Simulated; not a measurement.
Hf$_{2}$Ge single point

input.yaml

```yaml
crystal:
  lattice:
    - [0.0, 0.0, 5.286305]
    - [3.340138, -3.340138, 2.643153]
    - [3.340138, 3.340138, -2.643153]
  atoms:
    - { symbol: Ge, position: [0.25, 0.0, 0.0] }
    - { symbol: Ge, position: [0.75, 0.0, 0.0] }
    - { symbol: Hf, position: [0.66, 0.5, 0.82] }
    - { symbol: Hf, position: [0.16, 0.18, 0.5] }
    - { symbol: Hf, position: [0.34, 0.5, 0.18] }
    - { symbol: Hf, position: [0.84, 0.82, 0.5] }
  symmetry: { tolerance: 0.0003 }
kpoints:
  mp_grid: { grid: [8, 8, 8], shift: [0, 0, 0] }
  band_path:
    path:
      - [0.0, 0.0, 0.0]
      - [0.0, 0.0, 0.5]
      - [0.0, 0.5, 0.5]
      - [0.0, 0.0, 0.0]
      - [0.81310184, 0.40655092, -0.40655092]
      - [0.18689816, 0.59344908, 0.40655092]
      - [0.0, 0.5, 0.5]
      - [0.0, 0.0, 0.5]
      - [0.5, 0.25, 0.25]
      - [0.5, 0.5, 0.0]
      - [0.0, 0.0, 0.0]
    npoints: 6
magnetization:
  spin_polarized: false
scf:
  occupations: { method: fermi_dirac }
  lower_state_search: "off"
  max_iter: 200
hamiltonian:
  pseudopotentials: { kind: paw }
  xc: pbe
basis:
  ecutwfc: 420
  fft_grid_basis: typed
output:
  forces: true
  stress: true
  eigenvalues: true
  bader: true
  populations: true
  elf: true
  write_potential: true
  volumetric_format: npy
  dos:
    e_range: [-12, 8]
    de: 0.05
    projected: { site_lists: { Ge: [Ge], Hf: [Hf] } }
checkpoint:
  read: saved_state
```

The saved state is an earlier solution for the same cell, perhaps on another mesh. 

Output (shortened):

```
SCF iter   1: F=—  Δρ=1.41e-3  dr2=3.40e-3
SCF iter   2: F=—  Δρ=8.87e-4  dr2=1.65e-3
SCF iter   3: F=—  Δρ=1.72e-4  dr2=4.95e-5
SCF iter   4: F=—  Δρ=7.24e-5  dr2=5.01e-6
SCF iter   5: F=—  Δρ=3.11e-5  dr2=9.93e-7
SCF iter   6: F=—  Δρ=1.45e-5  dr2=2.34e-7
SCF iter   7: F=-71479.2914 eV  Δρ=4.55e-6  dr2=1.99e-8
Free energy (F): -71479.2914 eV
Harris-Foulkes:  -71479.2914 eV  (|F-HF|=7.57e-10)
Internal energy: -71479.1983 eV  (E = F + TS)
E sigma→0 (E₀):  -71479.2448 eV
Entropy (-TS):   -0.0930 eV (-15.505 meV/atom)
Fermi energy:    18.4439 eV
--- Per-component energies (eV) ---
  E_band       = 0.9781
  E_kinetic    = 1915.7242
  E_local      = -24237.8293  (includes V_loc(G=0)·N_el)
  E_nonlocal   = -4140.2432
  E_hartree    = 11294.7605
  E_xc         = -1352.4031
  E_vxc        = -1195.8377  (∫ρ·V_xc dr)
  E_paw        = -31748.4202  (= ΣΔE_a)
  E_vpaw       = 5069.6410  (= ΣTr[D̂ρ^β])
  E_aug_tail   = 0.0006  (compensation charges beyond the density's cutoff)
  E_ewald      = -23210.7878
  E_smearing   = -0.0930  (= −TS)
--- Forces (eV/Å), atoms counted from 1 ---
  atom   1  Ge     0.0000     0.0000     0.0000
  atom   2  Ge     0.0000     0.0000     0.0000
  atom   3  Hf    -0.4306    -0.4306     0.0000
  atom   4  Hf     0.4306    -0.4306     0.0000
  atom   5  Hf     0.4306     0.4306     0.0000
  atom   6  Hf    -0.4306     0.4306     0.0000
--- Stress (GPa, compression-positive) ---
       -1.9045       0.0000       0.0000
        0.0000      -1.9045       0.0000
        0.0000       0.0000       1.1458
  P = ⅓ Tr σ = -0.8878 GPa (-8.878 kbar)
--- Bader charges: 6 sites ---
  site symbol  charge [e]  shift [e]
     0     Ge     -1.4753     0.0001
     1     Ge     -1.4743     0.0001
     2     Hf      0.7374     0.0000
     3     Hf      0.7374     0.0000
     4     Hf      0.7374     0.0000
     5     Hf      0.7374     0.0000
```

Total energies depend on the potentials used, so only differences within one code and one set of settings carry meaning.

Origin: a known structure type with other elements, at an estimated volume, so it need not be a known compound.

Cost: the run behind this (6 atoms in its input) took 80 s of wall time on one thread (processor not recorded). The program was a development build.
